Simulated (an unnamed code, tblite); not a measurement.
## A script for SnPbSe$_{2}$ (GFN2-xTB)

These are simulated results from tblite 0.8.0, not measurements. The cell was built from a prototype and was relaxed with r2SCAN in plane waves (unnamed code). It may be hypothetical. All runs are without spin polarisation.

Space group P4/mmm (No. 123), tetragonal; a = 4.308 Å, c = 6.115 Å in the conventional setting, 28.37 Å³ an atom. Sn is surrounded by 6 Se at 3.05–3.06 Å; Se is surrounded by 4 Pb at 3.05 Å and 2 Sn at 3.06 Å; Pb is surrounded by 6 Se at 3.05–3.06 Å; Se is surrounded by 4 Sn at 3.05 Å and 2 Pb at 3.06 Å.

tblite solves periodic systems at the zone centre alone, so the script builds a cluster of 2×2×2 conventional cells (32 atoms), which folds in a coarse mesh of k points.

Input script:

```python
import json
from ase import Atoms
from ase.build import make_supercell
from ase.units import Bohr, GPa, Hartree
from tblite.interface import Calculator

atoms = Atoms(['Sn', 'Se', 'Pb', 'Se'],
              cell=[[4.308306, 0.0, 0.0], [0.0, 4.308306, 0.0], [0.0, 0.0, 6.114703]],
              scaled_positions=[[-0.0, -0.0, 0.0], [0.0, -0.0, 0.5], [0.5, 0.5, 0.5], [0.5, 0.5, 0.0]],
              pbc=True)
cluster = make_supercell(atoms, [[2, 0, 0], [0, 2, 0], [0, 0, 2]])
calc = Calculator('GFN2-xTB', cluster.numbers, cluster.positions / Bohr, lattice=cluster.cell[:] / Bohr, periodic=cluster.pbc)
calc.set('temperature', 0.02 / Hartree)
calc.set('max-iter', 150)
res = calc.singlepoint()
levels = res.get('orbital-energies') * Hartree
nv = round(res.get('orbital-occupations').sum() / 2)
cells = len(cluster) // len(atoms)
out = {'energy_per_cell': res.get('energy') * Hartree / cells, 'homo': levels[nv - 1], 'lumo': levels[nv],
       'stress': (-res.get('virial') * Hartree / cluster.get_volume() / GPa).tolist(), 'charges': res.get('charges')[:len(atoms)].tolist(), 'electrons': 2 * nv / cells}
json.dump(out, open('results.json', 'w'))
for key, value in out.items():
    print(key, value)
```

Command: `python run.py`.

Output:

```
------------------------------------------------------------
  cycle        total energy    energy error   density error
------------------------------------------------------------
      1     -82.27893456726  -8.2362839E+01   4.2216592E-01
      2      86.64461814560   1.6892355E+02   1.7324879E+00
      3     -84.50681164454  -1.7115143E+02   2.5563938E-01
      4     -87.76101392023  -3.2542023E+00   2.2840608E-01
      5     -86.25781424543   1.5031997E+00   1.5365685E-01
      6     -85.27655491885   9.8125933E-01   1.8803078E-01
      7     -84.88997778587   3.8657713E-01   1.9232222E-01
      8     -84.99176584033  -1.0178805E-01   1.8486162E-01
      9     -85.01407751967  -2.2311679E-02   1.8455273E-01
     10     -86.07010351036  -1.0560260E+00   1.4599992E-01
     11     -86.69890013708  -6.2879663E-01   1.1686354E-01
     12     -87.53448485949  -8.3558472E-01   7.3704655E-02
     13     -87.26056845076   2.7391641E-01   8.4982577E-02
     14     -87.29338595163  -3.2817501E-02   8.2613388E-02
     15     -87.55668117318  -2.6329522E-01   6.8686096E-02
     16     -87.61183601400  -5.5154841E-02   6.6319630E-02
     17     -87.62220683968  -1.0370826E-02   6.2005523E-02
     18     -87.84199838917  -2.1979155E-01   3.6061001E-02
     19     -87.84265207927  -6.5369010E-04   2.3801957E-02
     20     -87.84023670754   2.4153717E-03   7.2763271E-03
     21     -87.84164720718  -1.4104996E-03   6.4356829E-03
     22     -87.84265000976  -1.0028026E-03   8.5910668E-03
     23     -87.84285767970  -2.0766994E-04   3.1352442E-03
     24     -87.84340788640  -5.5020670E-04   3.3249578E-03
     25     -87.84342994725  -2.2060850E-05   3.2913008E-03
     26     -87.84342728960   2.6576482E-06   3.3637413E-03
     27     -87.84332285542   1.0443418E-04   3.0197795E-03
     28     -87.84334060308  -1.7747663E-05   3.6017303E-03
     29     -87.84341774084  -7.7137759E-05   5.1169262E-03
     30     -87.84350318892  -8.5448078E-05   2.9708030E-03
     31     -87.84353432024  -3.1131320E-05   1.4922926E-03
     32     -87.84353606731  -1.7470729E-06   1.5401935E-03
     33     -87.84354856002  -1.2492713E-05   1.3646636E-03
     34     -87.84354943460  -8.7457133E-07   1.3224162E-03
     35     -87.84354876212   6.7248018E-07   4.2637984E-04
     36     -87.84354741765   1.3444640E-06   3.4401182E-04
     37     -87.84355090979  -3.4921416E-06   1.6773644E-04
     38     -87.84355100341  -9.3616094E-08   2.0638456E-04
     39     -87.84355100788  -4.4676796E-09   1.4125822E-04
     40     -87.84355122713  -2.1924978E-07   1.7917498E-04
     41     -87.84355135950  -1.3237626E-07   1.0773968E-04
     42     -87.84355139188  -3.2379475E-08   4.0150482E-05
     43     -87.84355141811  -2.6226388E-08   5.6795838E-05
     44     -87.84355142313  -5.0249582E-09   2.1656306E-05
     45     -87.84355142323  -9.0807362E-11   2.2470330E-05
     46     -87.84355142342  -1.9224444E-10   1.4904596E-05
------------------------------------------------------------

energy_per_cell -298.7930984417454
homo -8.64912435197328
lumo -6.352033036200475
stress [[8.943796972245012, 1.835304741678083e-07, -2.6729458239469678e-06], [1.8353047417927744e-07, 8.943796971601456, -2.6729463636987946e-06], [-2.672945823919391e-06, -2.6729463636623717e-06, 2.6005646101084836]]
charges [0.6223268290172173, -0.3965266486659269, 0.7420761518156715, -0.9678405630686662]
electrons 20.0
```

The cycle table is in hartree for the whole cluster, and the lines after it are in eV (the energy for one cell). The printed stress is in GPa and positive in compression, and the pressure is its mean diagonal.

GFN2-xTB gives a gap of 2.30 eV. On the same cell, plane-wave PBE (unnamed code, 6×6×4 k points and the special points) gives no gap (an overlap of 0.10 eV at the points read) and r2SCAN a gap of 0.06 eV; on shared hosts these took about 15 and 35 core-seconds on the 4-atom cell. Spin-orbit coupling, left out in all these runs, can cut or reorder the gap by tenths of an eV, up to about 1 eV with Pb or Bi. It shows a gap where PBE has none, though the cluster may miss the k points where PBE's bands overlap. xTB was fitted to molecules, so gaps, charges and pressures of solids can be far off, and the gap also depends on the size of the cluster.

The same script was run on cells scaled at fixed shape and fractional coordinates:

```tsv
volume (Å³/atom)	energy (meV/atom)	pressure (GPa, positive in compression)	gap (eV)
24.97	212.1	14.15	1.78
26.67	86.0	9.71	2.20
28.37	0.0	6.83	2.30
30.08	-60.4	3.92	2.15
31.78	-90.5	1.82	1.96
```

The minimum lies beyond the largest of these volumes.

xTB was fitted mostly to molecules, and a small cluster samples few k points, so gaps, pressures and kinks along a curve can be far from a solid's.

Spin-orbit coupling is left out; in compounds of Pb, Bi, Tl or Hg it can lower a gap by up to about 1 eV, split its edges or invert the bands.
